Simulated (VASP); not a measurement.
A run of VASP 6.6.1 is set up as follows.

INCAR

```
  ALGO = Fast
  EDIFF = 1E-7
  ENCUT = 520
  GGA = PE
  ISIF = 2
  ISMEAR = 0
  LASPH = T
  LCHARG = F
  LREAL = F
  LWAVE = F
  NBANDS = 26
  NELM = 100
  PREC = Accurate
  SIGMA = 0.1
```

File KPOINTS:

```
k-points
0
Gamma
  4 4 6
```

The input POSCAR:

```
AlP
1.0
    6.6829851349      0.0000000000      0.0000000000
    0.0000000000      6.6829851349      0.0000000000
    0.0000000000      0.0000000000      3.9093745816
Al P
4 4
Direct
    0.6725328919      0.6725328919      0.0000000000
    0.8274671081      0.1725328919      0.5000000000
    0.3274671081      0.3274671081      0.0000000000
    0.1725328919      0.8274671081      0.5000000000
    0.8134004613      0.8134004613      0.5000000000
    0.6865995387      0.3134004613      0.0000000000
    0.1865995387      0.1865995387      0.5000000000
    0.3134004613      0.6865995387      0.0000000000
```

Potentials or basis: VASP PAW PBE potentials, release 64 (Al, P).

Command:

```console
$ cat potpaw_PBE.64/Al/POTCAR potpaw_PBE.64/P/POTCAR > POTCAR
$ mpirun -np 1 vasp_std > vasp.out
```

Task: Estimate the largest force.

Result: 0.038 eV/Å.

Task: Predict the pressure.

Result: 0.1 GPa.

Forces in eV/Å, atoms in the order of the input:
```
Al  -0.020 -0.020  0.000
Al   0.020 -0.020  0.000
Al   0.020  0.020  0.000
Al  -0.020  0.020  0.000
P    0.027  0.027  0.000
P   -0.027  0.027  0.000
P   -0.027 -0.027  0.000
P    0.027 -0.027  0.000
```

Run time: the PBE single point behind this (8 atoms in its input) took 55 s on one MPI rank of Intel Xeon 6975P-C (Granite Rapids). The host was shared with other jobs.
